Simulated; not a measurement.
A relaxed cell of K₄ScTl₃ is given with its symmetry left out. The cell was found from a structure generator's guess, not taken from experiment.

The calculation used an electronic-structure code, DFT PBE, scalar-relativistic, plane waves, PAW. Cutoff 420 eV, Γ-centred mesh, Gaussian smearing, collinear spin.

```cif
data_structure
_symmetry_space_group_name_H-M 'P 1'
_symmetry_Int_Tables_number 1
_cell_length_a 4.6758
_cell_length_b 4.6758
_cell_length_c 15.0146
_cell_angle_alpha 90.000
_cell_angle_beta 90.000
_cell_angle_gamma 90.000
_cell_volume 328.26
loop_
_atom_site_label
_atom_site_type_symbol
_atom_site_fract_x
_atom_site_fract_y
_atom_site_fract_z
_atom_site_occupancy
K1 K 0.00000 0.00000 0.87362 1
K2 K 0.00000 0.00000 0.12638 1
K3 K 0.00000 0.00000 0.36930 1
K4 K 0.00000 0.00000 0.63070 1
Sc1 Sc 0.50000 0.50000 0.00000 1
Tl1 Tl 0.50000 0.50000 0.21155 1
Tl2 Tl 0.50000 0.50000 0.50000 1
Tl3 Tl 0.50000 0.50000 0.78845 1
```

Energies over the elements count from the elements' standard structures at the same level, with no fitted energy shifts.

(1) Find its symmetry and describe it.

(2) How far does it lie from the elements in energy?

(3) Is it a metal?

(4) Which magnetic moments does it keep?

(5) From what recipe could a structure generator have reached it?

## Answers

(1) P4/mmm (No. 123). Conventional cell: a = 4.676 Å, c = 15.015 Å. K on its first site is surrounded by 4 Tl at 3.55 Å, 2 K at 3.65–3.80 Å, 4 Sc at 3.81 Å and 4 K at 4.68 Å; around K on its second site lie 1 K at 3.65 Å, 8 Tl at 3.84–4.07 Å, 1 K at 3.92 Å and 4 K at 4.68 Å; Sc has 2 Tl at 3.18 Å and 8 K at 3.81 Å; Tl on a site of symmetry 4mm has 1 Sc at 3.18 Å, 4 K at 3.55 Å, 4 K at 4.07 Å and 1 Tl at 4.33 Å; 1 more site not described.

(2) +0.20 eV/atom. It can't be a ground state, since the elements alone are lower.

(3) Yes, bands cross the Fermi level on the 8×8×2 mesh.

(4) 0.13 μB per atom net, the space between the atoms included; by site: Sc 0.6 μB.

(5) One such recipe: species swapped into a database cell of Al4Ni3Pt (P4/mmm, No. 123). Other recipes can lead to the same cell.

The last run used collinear spin, an 8×8×2 mesh (in the run's order of axes) for its 8-atom cell and Gaussian smearing of 0.10 eV. Spin–orbit coupling, which can matter for Tl, is left out. The magnetic state reached may not be the lowest. A structure relaxed within its symmetry needn't be a true minimum. Another cell of the same search, in P1, lies 173 meV/atom lower, so this cell isn't the stable form at this level.

Wall-clock times with 8 atoms in the input, where recorded: PBE single point, 48 s; PBE cell relaxation (3 runs), 1.7 to 19 min each. They ran on one thread of Intel Xeon at 2.7 GHz. Launch command: `dft run input.yaml --threads 1 --pin off --max-ram 2560MiB --backend cpu --events-out ev --progress --plain --runs-dir out`. The times give a sense of scale, and aren't a controlled comparison. The hosts were shared, and the program was a development build.
